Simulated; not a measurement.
**Si: what a guessed cell relaxes into**

Where does this trial cell of Si go when cell and atoms are let free?

Program: an electronic-structure code. Level of theory: DFT PBE, scalar-relativistic, plane waves, PAW. These are calculated values, not measurements.

## (1) The structure to begin with

The structure is trigonal, space group R32 (No. 155). Conventional cell: a = 5.837 Å, b = 5.837 Å, c = 5.763 Å, α = 90.00°, β = 90.00°, γ = 120.00°. Si (site symmetry 2) has 4 Si at 2.18 to 2.26 Å as nearest neighbours.

As a file:

```xyz
3
Lattice="2.9186 1.6851 1.9209 -2.9186 1.6851 1.9209 0.0000 -3.3702 1.9209" Properties=species:S:1:pos:R:3 pbc="T T T"
Si    1.2589    0.0000    2.8814
Si   -0.6295    1.0903    2.8814
Si   -0.6295   -1.0903    2.8814
```

Recipe of the guess: 4-connected net of one element (R32, No. 155). Its size is a rough estimate.

## (2) A first look at the guess

Input file input.yaml:

```yaml
crystal:
  lattice:
    - [2.9186495, 1.68508307, 1.9209237]
    - [-2.9186495, 1.68508307, 1.9209237]
    - [0.0, -3.37016615, 1.9209237]
  atoms:
    - { symbol: Si, position: [0.71567093, 0.28432907, 0.5] }
    - { symbol: Si, position: [0.5, 0.71567093, 0.28432907] }
    - { symbol: Si, position: [0.28432907, 0.5, 0.71567093] }
basis:
  ecutwfc: 420
kpoints:
  mp_grid: { grid: [6, 6, 6] }
hamiltonian:
  xc: pbe
scf:
  occupations: { method: gaussian, width: 0.1 }
  lower_state_search: "off"
output:
  forces: true
  stress: true
  eigenvalues: true
```

Started as:

```console
$ dft run input.yaml --threads 1 --pin off --max-ram 2560MiB --backend cpu --events-out ev --progress --plain --runs-dir out
```

Standard output:

```text
Warning: RAYON_NUM_THREADS=1 ignored (pool sized by the plan → 1); use --threads N
Engine: dft, aarch64-unknown-linux-gnu
Pseudopotentials: kind: paw
Pseudopotential: Si, paw, valence charge 4, recommended cutoff 420 eV (normal), Si.paw
Functional definition: PBE
  parameter kappa = 0.804
  parameter beta = 0.06672455060314922
  exchange = pbe_x(kappa = kappa, mu = beta*pi^2/3)
  correlation = pbe_c(beta = beta)
Crystal: 3 atoms, lattice volume = 56.685 Å³
Basis set: ecut = 420 eV, 1141 PW (Γ), exchange–correlation on 54×54×54 points (8 copies of the dense FFT grid, shifted against one another)
Bands: 10, of which v1, the nominal top of the filled ones, is band 6 counted from 1 (5 counted from 0)
Symmetry: 6 space group operations
Space group: R32 (ITA 155), of the structure as read, at distance tolerance 3.8e-5 Å
k-points: 32 of 216 (time reversal used)
Non-local potential: Si, projectors of the file, l = 0: 2, l = 1: 2, l = 2: 2
PAW form: soft (Blöchl's): semilocal exchange-correlation on the pseudo side does not see the compensation charge
PAW one-centre angular grid: Si, 110 points (default); XC on 64 Gauss nodes
Initial density: superposition of atomic densities (neutral atoms: chi_scale 0, normalization atom), corrected by the library's trained network
Initial wavefunctions: pseudopotential atomic-orbital guess
Functional: x = pbe(κ = 0.804, μ = 0.2195149727645171), c = pbe(β = 0.06672455060314922)
SCF iter   1: F=—  HF=-1905.301179 eV  |F-HF|=—  |Δ(HF+E_count)|=         —  Δρ=2.38e-3  dr2=2.21e-3  ethr=1.77e-3  ⟨swp⟩=6.1  Hψ=2613  notcnv=0
preconditioner: auto → none  [metal: Δε(μ)=0.048 eV  Ē_g=8.671 eV  σ=0.100 eV  W_gap=0.26  n_scr=6 (ndim 8)  ℏωp=17.1 eV  f_vac=0.000  D(μ)=0.84/eV (n_scr^D=0)  sad-step TF]
SCF iter   2: F=—  HF=-1905.302082 eV  |F-HF|=—  |Δ(HF+E_count)|=   9.04e-4  Δρ=1.42e-3  dr2=9.62e-4  ethr=1.84e-5  ⟨swp⟩=1.8  Hψ=634  notcnv=0
SCF iter   3: F=—  HF=-1905.302593 eV  |F-HF|=—  |Δ(HF+E_count)|=   5.11e-4  Δρ=5.36e-4  dr2=3.53e-4  ethr=8.02e-6  ⟨swp⟩=2.0  Hψ=477  notcnv=0
SCF iter   4: F=—  HF=-1905.302475 eV  |F-HF|=—  |Δ(HF+E_count)|=   1.18e-4  Δρ=1.57e-4  dr2=2.00e-5  ethr=2.94e-6  ⟨swp⟩=2.2  Hψ=481  notcnv=0
SCF iter   5: F=—  HF=-1905.302458 eV  |F-HF|=—  |Δ(HF+E_count)|=   1.74e-5  Δρ=4.97e-5  dr2=2.27e-6  ethr=1.67e-7  ⟨swp⟩=2.0  Hψ=506  notcnv=0
SCF iter   6: F=—  HF=-1905.302457 eV  |F-HF|=—  |Δ(HF+E_count)|=   3.49e-7  Δρ=2.45e-5  dr2=6.18e-7  ethr=1.89e-8  ⟨swp⟩=1.8  Hψ=423  notcnv=0
SCF iter   7: F=-1905.302457 eV  HF=-1905.302457 eV  |F-HF|=3.13e-8  |Δ(HF+E_count)|=   1.94e-7  Δρ=6.55e-6  dr2=4.30e-8  ethr=8.33e-10  ⟨swp⟩=3.2  Hψ=1361  notcnv=0
SCF 1 converged in 7 iterations: F = -1905.302457 eV  dr2 = 4.30e-8
SCF converged after 7 iterations
Free energy (F): -1905.302457 eV
Harris-Foulkes:  -1905.302457 eV  (|F-HF|=3.13e-8)
Internal energy: -1905.298232 eV  (E = F + TS)
E sigma→0 (E₀):  -1905.300345 eV
Entropy (-TS):   -0.004225 eV (-1.408 meV/atom)
Fermi energy:    6.874028 eV
--- Per-component energies (eV) ---
  E_band       = 15.980345
  E_kinetic    = 128.566745
  E_local      = -107.294296  (includes V_loc(G=0)·N_el)
  E_nonlocal   = 81.394718
  E_hartree    = 32.574129
  E_xc         = -168.486548
  E_vxc        = -143.951440  (∫ρ·V_xc dr)
  E_paw        = -1538.978109  (= ΣΔE_a)
  E_vpaw       = -7.882308  (= ΣTr[D̂ρ^β])
  E_aug_tail   = 0.000018  (compensation charges beyond the density's cutoff)
  E_ewald      = -333.074891
  E_smearing   = -0.004225  (= −TS)
  E_closure    = 0.000000  (closes the sum)
  Σ components = -1905.302457   (vs F -1905.302457, Δ=0.00e0)
--- Forces (eV/Å), atoms counted from 1 ---
  atom   1  Si     2.69734194     0.00000000    -0.00000000
  atom   2  Si    -1.34867097     2.33596664     0.00000000
  atom   3  Si    -1.34867097    -2.33596664    -0.00000000
  max |Σ_I F_I| component: 1.85e-17 eV/Å
--- Stress (GPa, compression-positive) ---
       21.947303       0.000000       0.000000
        0.000000      21.947303       0.000000
        0.000000       0.000000      15.380603
  P = ⅓ Tr σ = 19.7584 GPa (197.584 kbar)
--- Band table (eV; the first three rows and the last of 32) ---
  k-point 0: bands = ["-6.3437", "2.2536", "2.2536", "2.8722", "4.6566", "4.6566", "5.8319", "10.9553", "10.9553", "12.5018"]
  k-point 1: bands = ["-6.1301", "0.5237", "2.6830", "3.3651", "4.1365", "5.4378", "6.8818", "10.2260", "10.4590", "12.0055"]
  k-point 2: bands = ["-5.5706", "-1.2838", "2.6972", "3.7614", "4.6938", "5.7574", "7.3291", "9.5040", "10.5929", "11.3524"]
  k-point 31: bands = ["-2.7576", "-1.1520", "-1.1520", "2.0454", "3.4006", "3.4006", "6.9618", "7.7254", "15.1216", "15.1465"]
```

Run time: 2 s. Hardware: 1 thread of Arm Neoverse V1, shared host; peak memory 0.29 GiB.

The probe gives pressure 19.8 GPa, largest force 2.70 eV/Å, gap on this mesh none (metal). A cheap, loose relaxation comes first.

## (3) Coarse relaxation

input.yaml: that of step 2 with these lines changed.

```diff
@@ -22 +22,6 @@
   eigenvalues: true
+relax:
+  adjacent_minimum: "off"
+  f_tol: 0.04
+  max_steps: 70
+  cell: { stress_tol: 0.4 }
```

Started as:

```console
$ dft run input.yaml --threads 1 --pin off --max-ram 2560MiB --backend cpu --events-out ev --progress --plain --runs-dir out
```

Standard output:

```text
Warning: RAYON_NUM_THREADS=1 ignored (pool sized by the plan → 1); use --threads N
Engine: dft, aarch64-unknown-linux-gnu
Pseudopotentials: kind: paw
Pseudopotential: Si, paw, valence charge 4, recommended cutoff 420 eV (normal), Si.paw
Functional definition: PBE
  parameter kappa = 0.804
  parameter beta = 0.06672455060314922
  exchange = pbe_x(kappa = kappa, mu = beta*pi^2/3)
  correlation = pbe_c(beta = beta)
Crystal: 3 atoms, lattice volume = 56.685 Å³
Basis set: ecut = 420 eV, 1141 PW (Γ), exchange–correlation on 54×54×54 points (8 copies of the dense FFT grid, shifted against one another)
Bands: 10, of which v1, the nominal top of the filled ones, is band 6 counted from 1 (5 counted from 0)
Symmetry: 6 space group operations
Space group: R32 (ITA 155), of the structure as read, at distance tolerance 3.8e-5 Å
k-points: 32 of 216 (time reversal used)
Non-local potential: Si, projectors of the file, l = 0: 2, l = 1: 2, l = 2: 2
PAW form: soft (Blöchl's): semilocal exchange-correlation on the pseudo side does not see the compensation charge
PAW one-centre angular grid: Si, 110 points (default); XC on 64 Gauss nodes
Initial density: superposition of atomic densities (neutral atoms: chi_scale 0, normalization atom), corrected by the library's trained network
Initial wavefunctions: pseudopotential atomic-orbital guess
Functional: x = pbe(κ = 0.804, μ = 0.2195149727645171), c = pbe(β = 0.06672455060314922)
SCF iter   1: F=—  HF=-1905.301176 eV  |F-HF|=—  |Δ(HF+E_count)|=         —  Δρ=2.38e-3  dr2=2.21e-3  ethr=1.77e-3  ⟨swp⟩=6.1  Hψ=2612  notcnv=0
preconditioner: auto → none  [metal: Δε(μ)=0.048 eV  Ē_g=8.671 eV  σ=0.100 eV  W_gap=0.26  n_scr=6 (ndim 8)  ℏωp=17.1 eV  f_vac=0.000  D(μ)=0.84/eV (n_scr^D=0)  sad-step TF]
SCF iter   2: F=—  HF=-1905.302084 eV  |F-HF|=—  |Δ(HF+E_count)|=   9.08e-4  Δρ=1.42e-3  dr2=9.62e-4  ethr=1.84e-5  ⟨swp⟩=1.8  Hψ=637  notcnv=0
SCF iter   3: F=—  HF=-1905.302596 eV  |F-HF|=—  |Δ(HF+E_count)|=   5.13e-4  Δρ=5.38e-4  dr2=3.57e-4  ethr=8.02e-6  ⟨swp⟩=2.0  Hψ=477  notcnv=0
SCF iter   4: F=—  HF=-1905.302478 eV  |F-HF|=—  |Δ(HF+E_count)|=   1.19e-4  Δρ=1.58e-4  dr2=2.03e-5  ethr=2.97e-6  ⟨swp⟩=2.2  Hψ=481  notcnv=0
SCF iter   5: F=—  HF=-1905.302458 eV  |F-HF|=—  |Δ(HF+E_count)|=   2.01e-5  Δρ=4.96e-5  dr2=2.26e-6  ethr=1.69e-7  ⟨swp⟩=2.0  Hψ=505  notcnv=0
SCF iter   6: F=—  HF=-1905.302457 eV  |F-HF|=—  |Δ(HF+E_count)|=   3.40e-7  Δρ=2.46e-5  dr2=6.24e-7  ethr=1.89e-8  ⟨swp⟩=1.8  Hψ=431  notcnv=0
SCF iter   7: F=-1905.302457 eV  HF=-1905.302457 eV  |F-HF|=3.20e-8  |Δ(HF+E_count)|=   1.96e-7  Δρ=6.63e-6  dr2=4.41e-8  ethr=8.33e-10  ⟨swp⟩=3.2  Hψ=1360  notcnv=0
SCF 1 converged in 7 iterations: F = -1905.302457 eV  dr2 = 4.41e-8
relax step   1: F+E_penalty+E_count = -1905.30245727 eV  Δ(F+E_penalty+E_count) = +0.000e0 eV  max|allowed force component| = 2.697e0 eV/Å  Δτ_max = 0.0000 Å  P = +19.758 GPa  Ω = 56.685 Å³  (7 SCF iters, dr2 threshold 1.00e-7 eV, accepted)
Crystal: 3 atoms, lattice volume = 62.625 Å³
Basis set: ecut = 420 eV, 1213 PW (Γ), exchange–correlation on 54×54×54 points (8 copies of the dense FFT grid, shifted against one another)
Initial density: handed on by an earlier stage of this run
Initial wavefunctions: those handed on with the density
iter 1 solved again at ethr=8.78e-4 eV; its pass at ethr=3.10e-3 eV (dr2=1.05e-1 eV) is discarded
SCF iter   1: F=—  HF=-1905.923182 eV  |F-HF|=—  |Δ(HF+E_count)|=         —  Δρ=8.80e-3  dr2=1.03e-1  ethr=8.78e-4  ⟨swp⟩=1.0  Hψ=3058  notcnv=0
preconditioner: auto → none  [insulator: Δε(μ)=0.129 eV  Ē_g=8.195 eV  σ=0.100 eV  W_gap=0.64  n_scr=6 (ndim 8)  ℏωp=16.3 eV  f_vac=0.000  D(μ)=0.51/eV (n_scr^D=0)  ε∞_Penn≈4.9]
SCF iter   2: F=—  HF=-1905.887246 eV  |F-HF|=—  |Δ(HF+E_count)|=   3.59e-2  Δρ=2.25e-3  dr2=3.43e-3  ethr=8.62e-4  ⟨swp⟩=2.7  Hψ=608  notcnv=0
SCF iter   3: F=—  HF=-1905.886229 eV  |F-HF|=—  |Δ(HF+E_count)|=   1.02e-3  Δρ=8.94e-4  dr2=4.55e-4  ethr=2.86e-5  ⟨swp⟩=2.3  Hψ=506  notcnv=0
SCF iter   4: F=—  HF=-1905.886124 eV  |F-HF|=—  |Δ(HF+E_count)|=   1.05e-4  Δρ=1.27e-4  dr2=7.10e-6  ethr=3.79e-6  ⟨swp⟩=2.0  Hψ=513  notcnv=0
SCF iter   5: F=—  HF=-1905.886053 eV  |F-HF|=—  |Δ(HF+E_count)|=   7.09e-5  Δρ=1.30e-5  dr2=1.10e-7  ethr=2.50e-9  ⟨swp⟩=7.1  Hψ=2007  notcnv=0
SCF iter   6: F=-1905.886053 eV  HF=-1905.886053 eV  |F-HF|=4.53e-9  |Δ(HF+E_count)|=   7.86e-8  Δρ=2.81e-6  dr2=3.83e-9  ethr=9.14e-10  ⟨swp⟩=2.6  Hψ=1165  notcnv=0
SCF 2 converged in 6 iterations: F = -1905.886053 eV  dr2 = 3.83e-9
relax step   2: F+E_penalty+E_count = -1905.88605332 eV  Δ(F+E_penalty+E_count) = -5.836e-1 eV  max|allowed force component| = 1.002e0 eV/Å  Δτ_max = 0.0252 Å  P = +6.071 GPa  Ω = 62.625 Å³  energy of the carried Pulay correction = -9.080e-4 eV  (6 SCF iters, dr2 threshold 3.00e-7 eV, accepted)
Crystal: 3 atoms, lattice volume = 63.631 Å³
Basis set: ecut = 420 eV, 1231 PW (Γ), exchange–correlation on 54×54×54 points (8 copies of the dense FFT grid, shifted against one another)
iter 1 solved again at ethr=2.25e-4 eV; its pass at ethr=3.10e-3 eV (dr2=2.70e-2 eV) is discarded
SCF iter   1: F=—  HF=-1905.978084 eV  |F-HF|=—  |Δ(HF+E_count)|=         —  Δρ=4.93e-3  dr2=2.60e-2  ethr=2.25e-4  ⟨swp⟩=1.0  Hψ=2996  notcnv=0
preconditioner: auto → none  [metal: Δε(μ)=0.071 eV  Ē_g=8.054 eV  σ=0.100 eV  W_gap=0.37  n_scr=6 (ndim 8)  ℏωp=16.1 eV  f_vac=0.000  D(μ)=1.15/eV (n_scr^D=6)]
SCF iter   2: F=—  HF=-1905.970714 eV  |F-HF|=—  |Δ(HF+E_count)|=   7.37e-3  Δρ=1.75e-3  dr2=1.57e-3  ethr=2.17e-4  ⟨swp⟩=2.5  Hψ=487  notcnv=0
SCF iter   3: F=—  HF=-1905.970622 eV  |F-HF|=—  |Δ(HF+E_count)|=   9.20e-5  Δρ=7.97e-4  dr2=2.45e-4  ethr=1.30e-5  ⟨swp⟩=2.0  Hψ=494  notcnv=0
SCF iter   4: F=—  HF=-1905.970669 eV  |F-HF|=—  |Δ(HF+E_count)|=   4.68e-5  Δρ=1.06e-4  dr2=3.76e-6  ethr=2.04e-6  ⟨swp⟩=2.0  Hψ=515  notcnv=0
SCF iter   5: F=-1905.970672 eV  HF=-1905.970672 eV  |F-HF|=1.82e-8  |Δ(HF+E_count)|=   2.92e-6  Δρ=7.13e-6  dr2=2.23e-8  ethr=2.50e-9  ⟨swp⟩=7.1  Hψ=1967  notcnv=0
SCF 3 converged in 5 iterations: F = -1905.970672 eV  dr2 = 2.23e-8
relax step   3: F+E_penalty+E_count = -1905.97067167 eV  Δ(F+E_penalty+E_count) = -8.462e-2 eV  max|allowed force component| = 3.182e-1 eV/Å  Δτ_max = 0.0489 Å  P = +1.759 GPa  Ω = 63.631 Å³  energy of the carried Pulay correction = -1.053e-3 eV  (5 SCF iters, dr2 threshold 3.00e-7 eV, accepted)
Crystal: 3 atoms, lattice volume = 65.830 Å³
Basis set: ecut = 420 eV, 1279 PW (Γ), exchange–correlation on 54×54×54 points (8 copies of the dense FFT grid, shifted against one another)
iter 1 solved again at ethr=2.95e-5 eV; its pass at ethr=3.10e-3 eV (dr2=3.54e-3 eV) is discarded
SCF iter   1: F=—  HF=-1905.987462 eV  |F-HF|=—  |Δ(HF+E_count)|=         —  Δρ=1.84e-3  dr2=3.64e-3  ethr=2.95e-5  ⟨swp⟩=1.5  Hψ=2845  notcnv=0
preconditioner: auto → none  [metal: Δε(μ)=0.055 eV  Ē_g=7.956 eV  σ=0.100 eV  W_gap=0.30  n_scr=6 (ndim 8)  ℏωp=15.9 eV  f_vac=0.000  D(μ)=1.03/eV (n_scr^D=6)]
SCF iter   2: F=—  HF=-1905.986444 eV  |F-HF|=—  |Δ(HF+E_count)|=   1.02e-3  Δρ=6.10e-4  dr2=1.82e-4  ethr=2.95e-5  ⟨swp⟩=2.5  Hψ=483  notcnv=0
SCF iter   3: F=—  HF=-1905.986399 eV  |F-HF|=—  |Δ(HF+E_count)|=   4.53e-5  Δρ=2.88e-4  dr2=3.32e-5  ethr=1.52e-6  ⟨swp⟩=2.0  Hψ=451  notcnv=0
SCF iter   4: F=-1905.986409 eV  HF=-1905.986408 eV  |F-HF|=2.42e-7  |Δ(HF+E_count)|=   9.75e-6  Δρ=2.81e-5  dr2=3.00e-7  ethr=2.50e-9  ⟨swp⟩=5.1  Hψ=2045  notcnv=0
SCF 4 converged in 4 iterations: F = -1905.986409 eV  dr2 = 3.00e-7
relax step   4: F+E_penalty+E_count = -1905.98640859 eV  Δ(F+E_penalty+E_count) = -1.574e-2 eV  max|allowed force component| = 1.026e-1 eV/Å  Δτ_max = 0.0073 Å  P = -0.192 GPa  Ω = 65.830 Å³  energy of the carried Pulay correction = -1.362e-3 eV  (4 SCF iters, dr2 threshold 3.00e-7 eV, accepted)
Crystal: 3 atoms, lattice volume = 66.373 Å³
iter 1 solved again at ethr=2.72e-6 eV; its pass at ethr=3.10e-3 eV (dr2=3.27e-4 eV) is discarded
SCF iter   1: F=—  HF=-1905.988464 eV  |F-HF|=—  |Δ(HF+E_count)|=         —  Δρ=7.96e-4  dr2=3.22e-4  ethr=2.72e-6  ⟨swp⟩=2.4  Hψ=2805  notcnv=0
preconditioner: auto → none  [insulator: Δε(μ)=0.132 eV  Ē_g=7.961 eV  σ=0.100 eV  W_gap=0.65  n_scr=6 (ndim 8)  ℏωp=15.8 eV  f_vac=0.000  D(μ)=0.48/eV (n_scr^D=0)  ε∞_Penn≈4.9]
SCF iter   2: F=—  HF=-1905.988484 eV  |F-HF|=—  |Δ(HF+E_count)|=   1.97e-5  Δρ=3.81e-4  dr2=5.41e-5  ethr=2.68e-6  ⟨swp⟩=2.0  Hψ=500  notcnv=0
SCF iter   3: F=—  HF=-1905.988417 eV  |F-HF|=—  |Δ(HF+E_count)|=   6.67e-5  Δρ=9.72e-5  dr2=4.77e-6  ethr=4.51e-7  ⟨swp⟩=2.0  Hψ=494  notcnv=0
SCF iter   4: F=-1905.988419 eV  HF=-1905.988419 eV  |F-HF|=4.25e-8  |Δ(HF+E_count)|=   1.27e-6  Δρ=1.33e-5  dr2=7.87e-8  ethr=2.50e-9  ⟨swp⟩=4.3  Hψ=1905  notcnv=0
SCF 5 converged in 4 iterations: F = -1905.988419 eV  dr2 = 7.87e-8
relax step   5: F+E_penalty+E_count = -1905.98841872 eV  Δ(F+E_penalty+E_count) = -2.010e-3 eV  max|allowed force component| = 3.753e-2 eV/Å  Δτ_max = 0.0124 Å  P = -0.154 GPa  Ω = 66.373 Å³  energy of the carried Pulay correction = -1.436e-3 eV  (4 SCF iters, dr2 threshold 3.00e-7 eV, accepted)
Basis set: ecut = 420 eV, 1279 PW (Γ), exchange–correlation on 60×60×60 points (8 copies of the dense FFT grid, shifted against one another)
Initial wavefunctions: pseudopotential atomic-orbital guess (no wavefunctions were taken with the density)
iter 1 solved again at ethr=2.48e-7 eV; its pass at ethr=3.10e-3 eV (dr2=2.98e-5 eV) is discarded
SCF iter   1: F=—  HF=-1905.992023 eV  |F-HF|=—  |Δ(HF+E_count)|=         —  Δρ=1.47e-4  dr2=1.31e-6  ethr=2.48e-7  ⟨swp⟩=2.9  Hψ=3500  notcnv=0
preconditioner: auto → none  [insulator: Δε(μ)=0.131 eV  Ē_g=7.959 eV  σ=0.100 eV  W_gap=0.64  n_scr=6 (ndim 8)  ℏωp=15.8 eV  f_vac=0.000  D(μ)=0.49/eV (n_scr^D=0)  ε∞_Penn≈4.9]
SCF iter   2: F=—  HF=-1905.992013 eV  |F-HF|=—  |Δ(HF+E_count)|=   1.03e-5  Δρ=7.51e-5  dr2=3.42e-7  ethr=1.09e-8  ⟨swp⟩=2.0  Hψ=494  notcnv=0
SCF iter   3: F=-1905.992019 eV  HF=-1905.992019 eV  |F-HF|=4.07e-10  |Δ(HF+E_count)|=   6.33e-6  Δρ=1.33e-6  dr2=1.15e-9  ethr=1.60e-11  ⟨swp⟩=5.3  Hψ=1977  notcnv=0
SCF 6 converged in 3 iterations: F = -1905.992019 eV  dr2 = 1.15e-9
relax step   6: F+E_penalty+E_count = -1905.99201911 eV  Δ(F+E_penalty+E_count) = -3.600e-3 eV  max|allowed force component| = 3.813e-2 eV/Å  Δτ_max = 0.0000 Å  P = -0.081 GPa  Ω = 66.373 Å³  stress off target by 1.41e-1 GPa  SCF on the basis re-selected at this cell (its energy is not comparable with the rows above)  (3 SCF iters)
basis re-selected at this cell: Δ(F+E_penalty+E_count) = -3.600e-3 eV, ΔP = +0.074 GPa vs the last step (what re-selecting the basis moved, of the pressure what is left beyond the Pulay correction that the steps carried, after the strain that the cell walked since its last selection, with what the two solves' SCF thresholds leave and, on support functions, any second-order correction that the steps lacked; it is no measure of the basis error at this ecutwfc). The dense FFT grid was sized anew with the basis: this SCF ran on 30×30×30 points, the steps before it on 27×27×27, so part of this shift can come from that change (see relax.cell in the input reference). This SCF's stress stands 1.41e-1 GPa from its target on what of the cell is left free (relax.cell.stress_tol is 4.00e-1 GPa) and its largest allowed force component is 3.81e-2 eV/Å (relax.f_tol is 4.00e-2 eV/Å): within both
SCF converged after 3 iterations
Free energy (F): -1905.992019 eV
Harris-Foulkes:  -1905.992019 eV  (|F-HF|=4.07e-10)
Internal energy: -1905.989583 eV  (E = F + TS)
E sigma→0 (E₀):  -1905.990801 eV
Entropy (-TS):   -0.002436 eV (-0.812 meV/atom)
Fermi energy:    5.421296 eV
--- Per-component energies (eV) ---
  E_band       = 3.163029
  E_kinetic    = 118.949796
  E_local      = -112.708994  (includes V_loc(G=0)·N_el)
  E_nonlocal   = 77.596473
  E_hartree    = 32.465317
  E_xc         = -164.407157
  E_vxc        = -138.634579  (∫ρ·V_xc dr)
  E_paw        = -1537.851898  (= ΣΔE_a)
  E_vpaw       = -6.970547  (= ΣTr[D̂ρ^β])
  E_aug_tail   = 0.000019  (compensation charges beyond the density's cutoff)
  E_ewald      = -320.033139
  E_smearing   = -0.002436  (= −TS)
  E_closure    = -0.000000  (closes the sum)
  Σ components = -1905.992019   (vs F -1905.992019, Δ=0.00e0)
--- Forces (eV/Å), atoms counted from 1 ---
  atom   1  Si    -0.03812896     0.00000000     0.00000000
  atom   2  Si     0.01906448    -0.03302064    -0.00000000
  atom   3  Si     0.01906448     0.03302064     0.00000000
  max |Σ_I F_I| component: 4.79e-16 eV/Å
--- Stress (GPa, compression-positive) ---
       -0.140595      -0.000000       0.000000
       -0.000000      -0.140595      -0.000000
        0.000000      -0.000000       0.039561
  P = ⅓ Tr σ = -0.0805 GPa (-0.805 kbar)
--- Band table (eV; the first three rows and the last of 32) ---
  k-point 0: bands = ["-6.6768", "0.5321", "0.5321", "2.0628", "3.5180", "3.5180", "4.9817", "8.7910", "8.7910", "10.7844"]
  k-point 1: bands = ["-6.4832", "-0.8641", "1.3815", "2.0145", "3.0019", "4.3069", "5.7355", "8.2904", "8.4632", "9.7182"]
  k-point 2: bands = ["-5.9703", "-2.3766", "1.5734", "2.3840", "3.3151", "4.5990", "5.8417", "7.4920", "8.4782", "9.4874"]
  k-point 31: bands = ["-3.1079", "-2.4034", "-2.4034", "1.0063", "2.4342", "2.4342", "5.1215", "6.0693", "13.4053", "13.4053"]
--- Relaxed structure (5 steps of the walk, 5 accepted, 1 SCFs on fresh bases) ---
  F+E_penalty+E_count = -1905.99201911 eV   max|allowed force component| = 3.813e-2 eV/Å   (the final SCF, on the basis selected at the relaxed cell)
  cell:  # Å, volume = 66.3728 Å³
    - [3.05192663497303, 1.762030662463865, 2.057081545384783]
    - [-3.05192663497303, 1.762030662463865, 2.057081545384783]
    - [-2.813585313673036e-33, -3.5240613302821373, 2.0570815407983676]
  atoms:
    - { symbol: Si, position: [0.7249865256479335, 0.2750134743520667, 0.5] }
    - { symbol: Si, position: [0.5000000000000001, 0.7249865256479335, 0.2750134743520666] }
    - { symbol: Si, position: [0.27501347435206663, 0.5000000000000001, 0.7249865256479335] }
```

It took 15 s on 1 thread of Arm Neoverse V1, shared host; peak memory 0.32 GiB.

The steps of the relaxation:

| step | energy from step 1 (eV/cell) | largest force component (eV/Å) | pressure (GPa) | volume (Å³) |
| --- | --- | --- | --- | --- |
| 1 | 0.0000 | 2.6973 | 19.76 | 56.68 |
| 2 | -0.5836 | 1.0022 | 6.07 | 62.62 |
| 3 | -0.6682 | 0.3182 | 1.76 | 63.63 |
| 4 | -0.6840 | 0.1026 | -0.19 | 65.83 |
| 5 | -0.6860 | 0.0375 | -0.15 | 66.37 |
| 6 | -0.6896 | 0.0381 | -0.08 | 66.37 |

Step 1 is the start. Step 6 repeats the geometry before it on a plane-wave basis chosen anew for that cell, so its energy need not be comparable with the rows above.

Lengths and angles in the start's conventional setting:

|  | before | after | change |
| --- | --- | --- | --- |
| a (Å) | 5.837 | 6.104 | +4.6 % |
| b (Å) | 5.837 | 6.104 | +4.6 % |
| c (Å) | 5.763 | 6.171 | +7.1 % |
| volume (Å³/atom) | 18.89 | 22.12 | +17.1 % |
| shortest distance (Å) | 2.181 | 2.354 | +8.0 % |
| space group (0.01 Å) | R32 | R32 | same |

Forces and stress were held to the start's 6 operations: a distortion of lower symmetry was not tested.

(Continued in part 2 of 2.)
